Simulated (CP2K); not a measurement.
## AgPd under changes of volume

One of the cells (16.461 Å³/atom); the others are scaled copies at fixed shape and fractional positions:

```xyz
2
Lattice="2.8426 0.0000 0.0000 0.0000 2.8426 0.0000 0.0000 0.0000 4.0745" Properties=species:S:1:pos:R:3 pbc="T T T"
Ag    1.4213    1.4213    2.0373
Pd    0.0000    0.0000    0.0000
```

The cell was built by a generator and needn't be a form met in nature.

| Quantity | Value |
| --- | --- |
| Program | CP2K 2026.2 |
| Functional | PBE |
| Potentials or basis | POTENTIAL_UZH Ag GTH-PBE-q11, Pd GTH-PBE-q18; TZVP-MOLOPT-PBE-GTH basis |
| Density cutoff | 6803 eV |
| k mesh | 9 × 9 × 7 |
| Occupations | fermi-dirac, width 0.05 eV |
| Spin | no spin polarisation |

```csv
volume (Å³/atom),energy over the lowest point (meV/atom),pressure (GPa)
15.474,?,?
15.803,13.79,6.4
16.132,3.94,3.3
16.461,0.00,0.6
16.791,1.27,-1.8
17.120,7.13,-3.9
17.449,17.03,-5.7
```

Q: What does the run at 15.474 Å³/atom give?

A: Energy over the lowest point 30.39 meV/atom; pressure 9.9 GPa.

Worked out: A Birch-Murnaghan fit of order 3 (a polynomial in V^(-2/3)) to the other rows has its minimum at 16.54 Å³/atom with B0 = V·E''(V) = 123 GPa and B' = 5.3 at fixed shape and positions, which overstates the stiffness. It gives 30.34 meV/atom at 15.474 Å³/atom, against the run's 30.39, and -dE/dV = 9.8 GPa, against 9.9.

Energies are extrapolated to zero smearing.

Caveats: the basis of atomic orbitals isn't converged, which shifts pressures, moduli and gaps.

Run times: 7 timed runs behind this (PBE single point; inputs of 2 atoms) took 1.7 to 2.3 min of wall time each (median 2 min), on one thread of Arm Neoverse V1. Launch command: `OMP_NUM_THREADS=1 cp2k.psmp -i agpd_eos.inp -o agpd_eos.out`. The hosts were shared with other jobs, which can slow a run.
